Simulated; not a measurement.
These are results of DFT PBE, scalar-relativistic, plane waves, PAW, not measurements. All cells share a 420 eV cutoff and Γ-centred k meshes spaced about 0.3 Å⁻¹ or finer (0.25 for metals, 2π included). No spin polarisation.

All energies are static (0 K, no zero-point motion).

Two relaxed structures of BP2:

1.

```
CELL_PARAMETERS angstrom
3.27446 0.00000 0.00000
1.34174 4.82556 0.00000
0.06923 1.47491 5.29833
ATOMIC_POSITIONS crystal
B 0.48358 0.05307 0.83549
B 0.51642 0.94693 0.16451
P 0.50769 0.45630 0.70469
P 0.49231 0.54370 0.29531
P 0.04881 0.90966 0.70585
P 0.95119 0.09034 0.29415
```

2.

```
CELL_PARAMETERS angstrom
3.28068 0.00000 0.00000
-1.64034 2.84116 0.00000
0.00000 0.00000 9.49341
ATOMIC_POSITIONS crystal
B 0.66667 0.33333 0.73016
B 0.33333 0.66667 0.26984
P 0.66667 0.33333 0.93908
P 0.00000 0.00000 0.66994
P 0.33333 0.66667 0.06092
P 0.00000 0.00000 0.33006
```

Question: Which is lower in energy, and by how much?

Answer: Cell 2 is lower, by 24 meV/atom. Cell 1 has space group P-1 (No. 2), 14.0 Å³/atom and no gap on its mesh; cell 2 has space group P-3m1 (No. 164), 14.7 Å³/atom and no gap. Counting P atoms around B (those within 1.25 times the shortest such distance or 1.15 times the sum of covalent radii), cell 1 has B 3 and cell 2 has B 4. Cell 1 holds B–B pairs (shortest 1.74 Å) and P–P chains (shortest 2.18 Å); cell 2 holds P–P nets (shortest 2.22 Å). Even the lower one lies +0.04 eV/atom against the reference forms of the elements (uncorrected), so neither is stable at this level. In cell 1, B has 1 B at 1.74 Å and 3 P at 1.97–1.99 Å; around P on its first site lie 1 B at 1.98 Å, 1 P at 2.18 Å and 1 P at 2.37 Å; P on its second site is surrounded by 2 B at 1.97–1.99 Å, 1 P at 2.20 Å and 1 P at 2.37 Å. In cell 2, B has 4 P at 1.98 Å; P on its first site is surrounded by 1 B at 1.98 Å and 3 P at 2.22 Å; around P on its second site lie 3 B at 1.98 Å. Both come from trial cells of a structure search, whose lowest cell (P3m1, 13.6 Å³/atom) lies 153 meV/atom below the lower of the two.

For metals, differences of a few meV/atom aren't resolved. No dispersion correction is applied, so the spacing and binding between layers, chains or molecules are poorly described (P-3m1), and this can change margins and order among such cells. Cells relaxed within their symmetry can be saddle points. Some types were kept out of the candidates beforehand, so the set may lack a known form.

Run times: 3 of the runs behind this (PBE cell relaxation; inputs of 6 atoms) took 39 s to 2.8 min of wall time each, on one thread of Intel Xeon at 2.7 GHz. Launch command: `dft run input.yaml --threads 1 --pin off --max-ram 2560MiB --backend cpu --events-out ev --progress --plain --runs-dir out`. The hosts were shared, and the program was a development build.
